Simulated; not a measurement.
Elements on the sites of an ideal bcc lattice, at a guessed lattice constant:

```
CELL_PARAMETERS angstrom
6.32304 0.00000 0.00000
0.00000 6.32304 0.00000
0.00000 0.00000 6.32304
ATOMIC_POSITIONS crystal
Ti 0.50000 0.00000 0.00000
Ti 0.00000 0.00000 0.50000
Ti 0.25000 0.25000 0.75000
Ti 0.75000 0.75000 0.25000
Cu 0.00000 0.50000 0.00000
Cu 0.75000 0.25000 0.25000
Cu 0.25000 0.75000 0.25000
Cu 0.50000 0.50000 0.50000
Mo 0.00000 0.00000 0.00000
Mo 0.50000 0.00000 0.50000
Mo 0.75000 0.25000 0.75000
Mo 0.25000 0.75000 0.75000
Au 0.25000 0.25000 0.25000
Au 0.50000 0.50000 0.00000
Au 0.00000 0.50000 0.50000
Au 0.75000 0.75000 0.75000
```

Cell and atoms were relaxed without symmetry on coarser meshes and computed once more. The calculation used DFT PBE, scalar-relativistic, plane waves, PAW.

Settings: cutoff 420 eV, Γ-centred mesh 5×6×6 on the computed 16-atom cell, Gaussian smearing of 0.10 eV; no spin polarisation.

The relaxation ran on 2×2×2 (shifted) and then 3×4×4 k points with a smearing of 0.1 eV, from sites shaken by 0.02 Å.

Problem. What does the relaxation give?

Solution. A volume of 15.66 Å³/atom and no gap on the mesh. It lies 0.01 eV/atom above the elements' standard states (static lattices, no corrections for gases). The atoms leave their sites by 0.10 Å (root mean square) and 0.16 Å at most, and the cell stretches by up to 6.6 % at fixed volume.

```xyz
16
Lattice="6.7175 -0.0029 0.0510 -0.0025 5.9846 -0.0260 0.0524 -0.0259 6.2322" Properties=species:S:1:pos:R:3 pbc="T T T"
Ti    3.4062   -0.0105    6.2258
Ti    6.6647    5.9542    3.1459
Ti    1.7038    1.4575    4.6151
Ti    5.0182    4.5152    1.5379
Cu    0.1045    2.9908    0.1002
Cu    5.0461    1.4476    1.5390
Cu    1.7254    4.5191    1.5991
Cu    3.4071    2.9586    3.0518
Mo    0.1257    0.0472    6.1085
Mo    3.4005    0.0349    3.2520
Mo    5.1053    1.4347    4.7389
Mo    1.7163    4.5648    4.6465
Au    1.6966    1.3848    1.6272
Au    3.2930    2.9665    0.0968
Au    6.6868    2.9943    3.0184
Au    5.0891    4.3568    4.7617
```

Spin-orbit coupling is left out, which matters for the bands of heavy elements.

Cost: 2 runs of about 36 core-minutes in all (earlier runs that led there not counted), on Intel Xeon Processor @ 2.50GHz (Skylake/Cascade Lake) (shared hosts).